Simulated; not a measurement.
Computed with an electronic-structure code, DFT PBE, scalar-relativistic, plane waves, PAW. The screen uses 420 eV, coarse Γ-centred meshes (up to 0.6 Å⁻¹ on the start cell), Gaussian smearing of 0.15 eV, tolerances of 0.08 eV/Å and 0.8 GPa and 16 steps at most, with the symmetry of each start kept. Magnetic atoms start with parallel moments. Energies are free energies per atom, good to about 0.1 eV/atom between metallic cells, end volumes are rough, and groups of ends are read at 0.1 Å.

The elements of OsBr4 can share one set of fixed sites in R-3m (No. 166) in more than one way. Two unrelaxed cells with guessed sizes:

First order: Os on 3a; Br on 9e and 3b.

Space group R-3m:H (No. 166). a = 5.163 Å, b = 5.163 Å, c = 20.050 Å, α = 90.00°, β = 90.00°, γ = 120.00°
```
atom  site  symmetry       x       y       z
  Os    3a       -3m  0.0000  0.0000  0.0000
  Br    9e      .2/m  0.5000  0.0000  0.0000
  Br    3b       -3m  0.3333  0.6667  0.1667
```

Second order: Os on 3b; Br on 3a and 9e.

Space group R-3m:H (No. 166). a = 7.325 Å, b = 7.325 Å, c = 11.690 Å, α = 90.00°, β = 90.00°, γ = 120.00°
| atom | site | symmetry | x | y | z |
| --- | --- | --- | --- | --- | --- |
| Os | 3b | -3m | 0.3333 | 0.6667 | 0.1667 |
| Br | 3a | -3m | 0.0000 | 0.0000 | 0.0000 |
| Br | 9e | .2/m | 0.1667 | 0.3333 | 0.3333 |

Q: Which choice of sites is favoured after relaxing, and by what margin per atom?

A: The second ends lower, by about 0.86 eV/atom. Both keep their space group. The first ends at 37.6 Å³/atom with a = 5.717 Å, c = 19.917 Å. Os has 6 Br at 2.86 Å; Br on a site of symmetry 2/m is surrounded by 4 Br at 2.86 Å, 2 Os at 2.86 Å and 2 Br at 3.71 Å; around Br on a site of symmetry -3m lie 6 Br at 3.71 Å (long contacts). The second ends at 27.2 Å³/atom with a = 7.199 Å, c = 9.078 Å. Os has 6 Br at 2.57 Å; Br on a site of symmetry -3m is surrounded by 12 Br at 3.60–3.67 Å (long contacts); Br on a site of symmetry 2/m is surrounded by 2 Os at 2.57 Å and 12 Br at 3.60–3.67 Å. The lowest end of the whole screen lies 0.57 eV/atom under the better of the two.

No dispersion correction is applied, so the spacing and binding between layers, chains or molecules are poorly described (R-3m at 37.6 Å³/atom), and this can change margins and order among such cells. These runs have no spin–orbit coupling, which can matter for Os. Other magnetic orders may lie lower. Both are trial structures, held by their symmetry.

Of two of the runs behind this (PBE cell relaxation; inputs of 5 atoms), the shorter took 20 s of wall time and the longer 23 s, on one thread of Arm Neoverse V2. Launch command: `dft run input.yaml --threads 1 --pin off --max-ram 2560MiB --backend cpu --events-out ev --progress --plain --runs-dir out`. The hosts were shared, so the times are rough. The program was a development build.
